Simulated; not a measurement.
**Notes on SrTl$_{2}$Pd**

```xyz
24
Lattice="8.2241 0.0000 0.0000 -0.0011 4.5376 0.0000 0.0000 0.0000 32.7482" Properties=species:S:1:pos:R:3 pbc="T T T"
Tl    3.6088    1.4654    9.9464
Tl    3.9491    3.9366   14.9915
Tl    3.1689    1.4887   20.5669
Tl    7.7667    1.4462   12.9362
Tl    7.6719    3.6842   18.2703
Tl    7.7549    1.4577   24.2482
Tl    4.3919    1.7548   13.1258
Tl    4.4235    3.5177   18.1698
Tl    4.7710    1.5471   23.8294
Tl    0.6218    1.3725    9.4769
Tl    0.4277    3.7394   14.8557
Tl    0.4137    1.4037   20.8420
Pd    6.0633    1.6684    8.5000
Pd    6.0269    3.9261   13.9667
Pd    6.4235    1.7345   19.2897
Pd    1.9664    3.6874    9.0425
Pd    1.8235    1.6406   14.7915
Pd    2.1129    3.8298   20.0224
Sr    2.1041    3.9271   11.8402
Sr    2.4122    1.4630   17.4100
Sr    2.0457    3.9024   23.1746
Sr    5.7902    3.4891   10.4817
Sr    6.1501    1.6453   16.0231
Sr    6.4068    3.2079   21.5180
```

Single point with PBE, with U_eff = 2.77 eV on Pd d (all-electron-ortho-atomic projectors), dipole correction along c, collinear spin. Cutoff 420 eV, PAW datasets, 3×4×1 (shifted by 0.5, 0, 0 steps) k mesh, fermi-dirac filling (width 0.0505 eV).

The state carries no moments; the state need not be the lowest.

(1) Where is the largest force?

(2) Describe some of the short contacts.

(3) Which element gives electrons and which takes them?

(4) Metal or insulator?

Origin: a slab in vacuum, so it need not be a known compound. Caveats: the exchange-correlation potential is rough where the density is thin; the k mesh is coarse if the cell is a metal; atoms or cell far from equilibrium; stress is the mean over slab and vacuum.

## Answers

(1) The largest is on Tl2: 6.15 eV/Å, components (-5.40, 0.30, 2.91). It makes 177° with the line to a nearest neighbour, Pd14 at 2.32 Å, pointing away from it.

(2) Tl–Pd at 2.32 Å: least valence density 0.74 e/Å³ and ELF 0.24 there. Pd–Sr at 2.67 Å: least valence density 0.32 e/Å³ and ELF 0.14 there. Tl–Tl at 2.77 Å: least valence density 0.34 e/Å³ and ELF 0.25 there. Both are smooth PAW fields, read partly inside the augmentation spheres.

(3) Bader charges in e: Sr +1.24 to +1.31, Tl -0.59 to +0.05, Pd -0.80 to -0.59. In the mean Sr gives up most and Pd takes most.

(4) It is a metal, with about 13 states/eV a cell as the mean within 0.25 eV of the Fermi level, mostly Tl p (76 %).

Run time: the run behind this (24 atoms in its input) took 3.6 min on 4 threads (processor not recorded). The program was a development build.
